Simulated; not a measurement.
The calculation used DFT PBE, scalar-relativistic, plane waves, PAW. All cells share a 420 eV cutoff and Γ-centred k meshes spaced at most about 0.3 Å⁻¹ (about 0.25 or finer for metals, 2π included). No spin polarisation.

Temperature and zero-point effects are left out.

Compare these two cells of LiBi3, each relaxed at this level.

A.

Space group P4/mmm (No. 123). a = 6.306 Å, b = 6.306 Å, c = 3.238 Å, α = 90.00°, β = 90.00°, γ = 90.00°
| atom | site | symmetry | x | y | z |
| --- | --- | --- | --- | --- | --- |
| Li | 1d | 4/mmm | 0.5000 | 0.5000 | 0.5000 |
| Bi | 1a | 4/mmm | 0.0000 | 0.0000 | 0.0000 |
| Bi | 2f | mmm. | 0.0000 | 0.5000 | 0.0000 |

B.

Space group Pm-3m (No. 221). a = 5.209 Å, b = 5.209 Å, c = 5.209 Å, α = 90.00°, β = 90.00°, γ = 90.00°
| atom | site | symmetry | x | y | z |
| --- | --- | --- | --- | --- | --- |
| Li | 1a | m-3m | 0.0000 | 0.0000 | 0.0000 |
| Bi | 3d | 4/mm.m | 0.5000 | 0.0000 | 0.0000 |

Problem. Which would you expect to be lower, and how large is the difference?

Solution. A is lower, by 0.32 eV/atom. A has space group P4/mmm (No. 123), 32.2 Å³/atom and no gap on its mesh; B has the ReO3 type, space group Pm-3m (No. 221), 35.3 Å³/atom and no gap. Counting all near atoms (those within 1.25 times the shortest distance at each site; a slash parts the counts of unlike sites), A has Li 10, Bi 6/8 and B has Li 6, Bi 2. The denser one is the lower, and pressure would at first widen the difference. Both come from invented guesses. The lowest form computed isn't among them: it has the Ni3Sn (D0_19) type, space group P6_3/mmc (No. 194), 29.0 Å³/atom and lies 75 meV/atom below the best shown.

Spin–orbit coupling, which can matter for Bi, is left out. Cells relaxed within their symmetry can be saddle points. Some candidate types were left out of the draw beforehand, so a known form may be missing.
